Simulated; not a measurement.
**Structures of Li2GeS2: which is lowest?**

Plane-wave DFT with scalar-relativistic PAW potentials, cutoff 420 eV, Γ-centred meshes chosen by cell and gap, Gaussian smearing with energies taken to zero width. Every cell was relaxed (cell and atoms) in a run of its own, within the symmetry of its start. Functional: PBE.

Relaxed structures (starts from databases or built by putting these elements on another compound's sites):
A. I4/mmm, 5 atoms in the computed cell, a = 3.673 Å, c = 12.449 Å; sites (symmetry × multiplicity) Li -4m2 × 4, Ge 4/mmm × 2, S 4mm × 4; start: built
B. Cmmm, 5 atoms in the computed cell, a = 7.292 Å, b = 7.770 Å, c = 3.498 Å; sites (symmetry × multiplicity) Li m2m × 4, Ge mmm × 2, S 2mm × 4; start: built

Rank them by energy. Could pressure change the order?

```tsv
structure	group	E − E(lowest) (meV/atom)	V (Å³/atom)	gap on mesh (eV)
A	I4/mmm	0.0	16.79	0.69
B	Cmmm	230	19.82	0.00
```

A is lowest, 230 meV/atom under B. The lowest is also the densest of these, so pressure wouldn't bring one of the others in at first order. Other structures may lie lower than all of these, and vibrations aren't counted.

Cost: of two timed runs behind this (PBE cell relaxation; inputs of 5 atoms), the shorter needed 20 s of wall time and the longer 33 s, on one thread of Intel Xeon 6975P-C (Granite Rapids). The hosts were shared, so the times are rough. The program was a development build.
